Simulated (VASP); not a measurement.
# YN in VASP: one cell, several levels of theory

What does VASP give for YN built on the rocksalt prototype, under +1.0 % biaxial strain in the (111) plane, free along [111], the cell held fixed? Runs: PBE, r2SCAN. The results are then set beside those of the unnamed code for the same cell.

Program: VASP 6.6.1. PAW datasets, plane waves. (Simulation; spin polarisation is off.)

**1. The structure to begin with**

The cell comes from an earlier relaxation with r2SCAN in another program, then strained, with the atoms relaxed again.

The symmetry is R-3m (No. 166, trigonal); conventional cell a = 3.497 Å, c = 8.441 Å, 14.90 Å³ an atom. Around Y lie 6 N at 2.46 Å; around N lie 6 Y at 2.46 Å.

Structure file:

Space group R-3m:H (No. 166). a = 3.497 Å, b = 3.497 Å, c = 8.441 Å, α = 90.00°, β = 90.00°, γ = 120.00°
```csv
atom,site,symmetry,x,y,z
Y,3a,-3m,0.0000,0.0000,0.0000
N,3b,-3m,0.3333,0.6667,0.1667
```

**2. Single point with PBE**

Input file INCAR:

```
ENCUT = 520.000000
SIGMA = 0.020000
EDIFF = 1.00e-07
GGA = PE
PREC = Accurate
IBRION = -1
ISIF = 2
ISMEAR = -1
NBANDS = 15
NELM = 120
NSW = 0
LASPH = .TRUE.
LCHARG = .FALSE.
LWAVE = .FALSE.
LREAL = .FALSE.
```

Input file KPOINTS:

```
KPOINTS created by Atomic Simulation Environment
0
Gamma
10 10 10
0 0 0
```

Input file KPOINTS_OPT:

```
special points
7
Reciprocal
0.0000000000 0.0000000000 0.0000000000 1
0.5000000000 0.0000000000 0.5000000000 1
0.6250000000 0.2500000000 0.6250000000 1
0.3750000000 0.3750000000 0.7500000000 1
0.5000000000 0.5000000000 0.5000000000 1
0.5000000000 0.2500000000 0.7500000000 1
0.0000000000 0.5000000000 0.5000000000 1
```

Input file POSCAR:

```
Y  N
 1.0000000000000000
    -0.0238522044000000    2.4486764196999999    2.4486764196999999
     2.4486764196999999   -0.0238522044000000    2.4486764196999999
     2.4486764196999999    2.4486764196999999   -0.0238522044000000
 Y   N
   1   1
Cartesian
  0.0000000000000000  0.0000000000000000  0.0000000000000000
  2.4367503175000000  2.4367503175000000  2.4367503175000000
```

The run uses the recommended PBE PAW datasets (16 valence electrons a neutral cell).

Command:

```console
mpirun -np 1 vasp_std
```

Printed to the terminal (iteration lines stand in OSZICAR):

```text
POSCAR found type information on POSCAR Y N
 POSCAR found :  2 types and       2 ions
 LDA part: xc-table for (Slater+PW92), standard interpolation
 POSCAR, INCAR and KPOINTS ok, starting setup
 FFT: planning ... GRIDC
 FFT: planning ... GRID_SOFT
 FFT: planning ... GRID
 WAVECAR not read
 entering main loop
 Start KPOINTS_OPT (optional k-point list driver)
k-point batch [1-7\7]
```

OSZICAR:

```text
N       E                     dE             d eps       ncg     rms          rms(c)
DAV:   1     0.524425183075E+02    0.52443E+02   -0.83181E+03  3480   0.106E+03
DAV:   2    -0.189535542214E+02   -0.71396E+02   -0.65265E+02  4744   0.231E+02
DAV:   3    -0.218760178264E+02   -0.29225E+01   -0.29048E+01  4443   0.397E+01
DAV:   4    -0.219305617419E+02   -0.54544E-01   -0.54526E-01  4133   0.529E+00
DAV:   5    -0.219314479058E+02   -0.88616E-03   -0.88614E-03  4378   0.571E-01    0.298E+01
DAV:   6    -0.185061464076E+02    0.34253E+01   -0.89654E+00  3844   0.244E+01    0.322E+01
DAV:   7    -0.182556910403E+02    0.25046E+00   -0.55877E-01  4420   0.651E+00    0.232E+01
DAV:   8    -0.182545311543E+02    0.11599E-02   -0.27546E-01  5192   0.468E+00    0.100E+01
DAV:   9    -0.182237020549E+02    0.30829E-01   -0.46391E-02  4700   0.220E+00    0.173E+00
DAV:  10    -0.182240957643E+02   -0.39371E-03   -0.48137E-03  3900   0.618E-01    0.425E-01
DAV:  11    -0.182241245049E+02   -0.28741E-04   -0.27635E-04  4574   0.145E-01    0.282E-01
DAV:  12    -0.182241168535E+02    0.76514E-05   -0.21165E-05  4371   0.426E-02    0.689E-02
DAV:  13    -0.182241174362E+02   -0.58263E-06   -0.23758E-06  3725   0.148E-02    0.657E-03
DAV:  14    -0.182241175168E+02   -0.80615E-07   -0.20336E-07  4548   0.374E-03
   1 F= -.18224118E+02 E0= -.18224113E+02  d E =-.912159E-05
       N       E                     dE             ncg
DAV:   1     0.280888757178E+04   -0.47433E+04      210
DAV:   2     0.235447138482E+04   -0.45442E+03      287
DAV:   3     0.233774950584E+04   -0.16722E+02      259
DAV:   4     0.233744306568E+04   -0.30644E+00      246
DAV:   5     0.233744097200E+04   -0.20937E-02      252
DAV:   6     0.233744094748E+04   -0.24525E-04      260
DAV:   7     0.233744094718E+04   -0.29956E-06      259
DAV:   8     0.233744094717E+04   -0.38222E-08      182
```

The lines after F= are the extra pass for the points of KPOINTS_OPT, at fixed density; their E is not a total energy.

OUTCAR, selected sections:

```text
k-points           NKPTS =    116   k-points in BZ     NKDIM =    116   number of bands    NBANDS=     15

   NELECT =      16.0000    total number of electrons

   dimension x,y,z NGX =    28 NGY =   28 NGZ =   28
   dimension x,y,z NGXF=    56 NGYF=   56 NGZF=   56

  energy-cutoff  :      520.00
  volume of cell :       29.79
      direct lattice vectors                 reciprocal lattice vectors
    -0.023852204  2.448676420  2.448676420    -0.201232399  0.203211857  0.203211857
     2.448676420 -0.023852204  2.448676420     0.203211857 -0.201232399  0.203211857
     2.448676420  2.448676420 -0.023852204     0.203211857  0.203211857 -0.201232399

 k-points in reciprocal lattice and weights: KPOINTS created by Atomic Simulation Env
   0.00000000  0.00000000  0.00000000       0.001
   0.10000000 -0.00000000 -0.00000000       0.006
   0.20000000 -0.00000000 -0.00000000       0.006
   0.30000000 -0.00000000  0.00000000       0.006
   0.40000000 -0.00000000 -0.00000000       0.006
   0.50000000  0.00000000  0.00000000       0.003
   0.10000000  0.10000000 -0.00000000       0.006
   0.20000000  0.10000000 -0.00000000       0.012
[... 108 more k-points ...]

 E-fermi :   4.1575

 k-point     1 :       0.0000    0.0000    0.0000
  band No.  band energies     occupation
      1     -36.8821      2.00000
      2     -16.5427      2.00000
      3     -16.5427      2.00000
      4     -16.5364      2.00000
      5      -8.8268      2.00000
      6       4.0167      1.99825
      7       4.0167      1.99825
      8       4.0781      1.96292
      9       7.0837      0.00000
     10       7.0837      0.00000
     11       7.2529      0.00000
     12       8.0261      0.00000
     13       9.0793      0.00000
     14       9.0793      0.00000
     15      14.8088      0.00000

 k-point     2 :       0.1000   -0.0000   -0.0000
  band No.  band energies     occupation
      1     -36.8719      2.00000
      2     -16.6552      2.00000
      3     -16.5496      2.00000
      4     -16.5452      2.00000
      5      -8.6626      2.00000
      6       3.3991      2.00000
      7       3.6831      2.00000
      8       3.7488      2.00000
      9       7.1871      0.00000
     10       7.3255      0.00000
     11       7.4841      0.00000
     12       8.5922      0.00000
     13       9.5662      0.00000
     14       9.5673      0.00000
     15      15.4263      0.00000

 k-point     3 :       0.2000   -0.0000   -0.0000
  band No.  band energies     occupation
      1     -36.8453      2.00000
      2     -16.9349      2.00000
      3     -16.5674      2.00000
      4     -16.5661      2.00000
      5      -8.2420      2.00000
      6       2.2117      2.00000
      7       3.0083      2.00000
      8       3.0908      2.00000
      9       7.4288      0.00000
     10       7.9567      0.00000
     11       8.1065      0.00000
     12       9.7940      0.00000
     13      10.7323      0.00000
     14      10.7396      0.00000
     15      16.8841      0.00000

 k-point     4 :       0.3000   -0.0000    0.0000
  band No.  band energies     occupation
      1     -36.8121      2.00000
      2     -17.2531      2.00000
      3     -16.5918      2.00000
      4     -16.5892      2.00000
      5      -7.7296      2.00000
      6       1.0885      2.00000
      7       2.3775      2.00000
      8       2.4741      2.00000
      9       7.9750      0.00000
     10       8.8470      0.00000
     11       9.0053      0.00000
     12      10.8661      0.00000
     13      12.1190      0.00000
     14      12.1354      0.00000
     15      17.7417      0.00000

 k-point     5 :       0.4000   -0.0000   -0.0000
  band No.  band energies     occupation
      1     -36.7851      2.00000
      2     -17.4928      2.00000
      3     -16.6123      2.00000
      4     -16.6067      2.00000
      5      -7.3100      2.00000
      6       0.2986      2.00000
      7       1.9577      2.00000
      8       2.0632      2.00000
      9       8.8596      0.00000
     10       9.7530      0.00000
     11       9.9269      0.00000
     12      11.1052      0.00000
     13      13.3620      0.00000
     14      13.3854      0.00000
     15      17.4860      0.00000

 k-point     6 :       0.5000    0.0000    0.0000
  band No.  band energies     occupation
      1     -36.7747      2.00000
      2     -17.5807      2.00000
      3     -16.6201      2.00000
      4     -16.6133      2.00000
      5      -7.1458      2.00000
      6       0.0114      2.00000
      7       1.8122      2.00000
      8       1.9207      2.00000
      9       9.5937      0.00000
     10      10.1766      0.00000
     11      10.3820      0.00000
     12      10.6535      0.00000
     13      13.9614      0.00000
     14      13.9899      0.00000
     15      17.5028      0.00000

 k-point     7 :       0.1000    0.1000   -0.0000
  band No.  band energies     occupation
      1     -36.8683      2.00000
      2     -16.6516      2.00000
      3     -16.5726      2.00000
      4     -16.5674      2.00000
      5      -8.6206      2.00000
      6       2.9829      2.00000
      7       3.8241      2.00000
      8       3.8716      2.00000
      9       6.7084      0.00000
     10       7.6820      0.00000
     11       7.7885      0.00000
     12       8.4442      0.00000
     13       9.2113      0.00000
     14      10.3240      0.00000
     15      15.6379      0.00000

 k-point     8 :       0.2000    0.1000   -0.0000
  band No.  band energies     occupation
      1     -36.8470      2.00000
      2     -16.8583      2.00000
      3     -16.5984      2.00000
      4     -16.5846      2.00000
      5      -8.3227      2.00000
      6       2.1551      2.00000
      7       3.3060      2.00000
      8       3.4960      2.00000
      9       6.6274      0.00000
     10       8.2354      0.00000
     11       8.4449      0.00000
     12       9.1668      0.00000
     13       9.8128      0.00000
     14      11.5545      0.00000
     15      16.8333      0.00000

 k-point     9 :       0.3000    0.1000    0.0000
  band No.  band energies     occupation
      1     -36.8160      2.00000
      2     -17.1505      2.00000
      3     -16.6273      2.00000
      4     -16.6059      2.00000
      5      -7.8949      2.00000
      6       1.3276      2.00000
      7       2.5640      2.00000
      8       2.9013      2.00000
      9       7.0127      0.00000
     10       8.9908      0.00000
     11       9.3066      0.00000
     12      10.2907      0.00000
     13      11.0228      0.00000
     14      12.7487      0.00000
     15      17.9444      0.00000

 k-point    10 :       0.4000    0.1000   -0.0000
  band No.  band energies     occupation
      1     -36.7870      2.00000
      2     -17.4024      2.00000
      3     -16.6444      2.00000
      4     -16.6376      2.00000
      5      -7.4963      2.00000
      6       0.6369      2.00000
      7       2.0690      2.00000
      8       2.3721      2.00000
      9       7.7779      0.00000
     10       9.8035      0.00000
     11      10.1645      0.00000
     12      11.1050      0.00000
     13      12.4080      0.00000
     14      13.6087      0.00000
     15      17.4342      0.00000

 k-point    11 :       0.5000    0.1000    0.0000
  band No.  band energies     occupation
      1     -36.7713      2.00000
      2     -17.5318      2.00000
      3     -16.6714      2.00000
      4     -16.6393      2.00000
      5      -7.2698      2.00000
      6       0.2554      2.00000
      7       1.9038      2.00000
      8       2.0496      2.00000
      9       8.8208      0.00000
     10       9.8565      0.00000
     11      10.4432      0.00000
     12      11.5048      0.00000
     13      13.6125      0.00000
     14      13.9956      0.00000
     15      16.9438      0.00000

 k-point    12 :      -0.4000    0.1000    0.0000
  band No.  band energies     occupation
      1     -36.7750      2.00000
      2     -17.5018      2.00000
      3     -16.6884      2.00000
      4     -16.6188      2.00000
      5      -7.3035      2.00000
      6       0.3107      2.00000
      7       1.9533      2.00000
      8       2.0772      2.00000
      9       8.9670      0.00000
     10       9.7586      0.00000
     11       9.9005      0.00000
     12      11.5473      0.00000
     13      13.4274      0.00000
     14      13.9280      0.00000
     15      17.0515      0.00000

[... the tables of k-points 13 to 116 left out ...]

  Total       -0.2978696     -0.2978696     -0.2978696      0.2182964      0.2182964      0.2182964
  in kB      -16.0181750    -16.0181750    -16.0181750     11.7390640     11.7390640     11.7390640
  external PRESSURE =     -16.0181750 kB  Pullay stress =       0.0000000 kB

 POSITION                                       TOTAL-FORCE (eV/Angst)
 -----------------------------------------------------------------------------------
      0.00000      0.00000      0.00000         0.000000     -0.000000     -0.000000
      2.43675      2.43675      2.43675        -0.000000      0.000000      0.000000
 -----------------------------------------------------------------------------------
    total drift:                                0.000000      0.000000      0.000000

  FREE ENERGIE OF THE ION-ELECTRON SYSTEM (eV)
  ---------------------------------------------------
  free  energy   TOTEN  =       -18.2241175168 eV

  energy  without entropy=      -18.2241083952  energy(sigma->0) =      -18.22411296
```

Hardware: 1 MPI rank of Intel Xeon Platinum 8488C, shared host.

The levels at the points of KPOINTS_OPT are read from vasprun.xml.

Near the gap, in eV above the top of the last filled band v; c is the band after it:

| point | v−1 | v | c | c+1 |
| --- | --- | --- | --- | --- |
| Γ | -0.06 | 0.00 | 3.01 | 3.01 |
| X | -0.47 | -0.42 | 0.18 | 6.68 |
| U | -1.65 | -1.37 | 2.43 | 6.08 |
| K | -1.65 | -1.37 | 2.43 | 6.08 |
| L | -2.30 | -2.30 | 5.59 | 6.29 |
| W | -1.61 | -1.57 | 3.89 | 3.93 |

Gap with PBE: 0.18 eV, valence top at Γ, conduction bottom at X. Least direct gap: 0.60 eV. The pressure is -1.60 GPa; the forces vanish within 0.01 eV/Å.

[end of part 1 of 2]

Wall time of the runs with 2 atoms in the input: PBE single point, 64 s; r2SCAN single point, 3.3 min. They ran on one MPI rank of Intel Xeon Platinum 8488C. This isn't a like-for-like benchmark. The machines were shared with other jobs.
